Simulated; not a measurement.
How far is this TiSi8Mo3 from the hull?

All numbers below come from DFT PBE, scalar-relativistic, plane waves, PAW. All cells share a 420 eV cutoff and Γ-centred k meshes spaced at most about 0.3 Å⁻¹ (about 0.25 or finer for metals, 2π included). No spin polarisation.

Formation energies are uncorrected and refer to the elements' standard structures at the same level.

All energies are static (0 K, no zero-point motion).

The competitors are the elements and 14 reference phases of this chemical system (from databases or known types, among them Si2Mo, Si2Mo3, Si3Mo5, SiMo, SiMo3, Ti3Si, Ti5Si, Ti5Si3), relaxed at the same level; other known phases may be missing.

The candidate was reached from: Ti/Mo ordered on a cell of Si2Mo.

Space group P4/mmm (No. 123). a = 4.551 Å, b = 4.551 Å, c = 7.948 Å, α = 90.00°, β = 90.00°, γ = 90.00°
```tsv
atom	site	symmetry	x	y	z
Ti	1b	4/mmm	0.0000	0.0000	0.5000
Si	4i	2mm.	0.0000	0.5000	0.3340
Si	2g	4mm	0.0000	0.0000	0.8326
Si	2h	4mm	0.5000	0.5000	0.8358
Mo	2f	mmm.	0.0000	0.5000	0.0000
Mo	1d	4/mmm	0.5000	0.5000	0.5000
```

Problem. Is it stable, and against what?

Solution. Not stable. Its formation energy is -0.468 eV/atom. The lowest competing mixture at this composition is this:

| phase | space group | source | share of atoms | ΔE_f (eV/atom) |
| --- | --- | --- | --- | --- |
| Si2Mo | I4/mmm (No. 139) | COD | 0.7500 | -0.494 |
| TiSi2 | Cmcm (No. 63) | Materials Project | 0.2500 | -0.566 |

The mixture lies at -0.512 eV/atom, and the candidate lies 44 meV/atom above it. The candidate matches no cell in the subsets of the Crystallography Open Database and the Materials Project at hand. That margin is within the range where metastable phases are often made. Checks: no imaginary mode at Γ (other wave vectors untested).
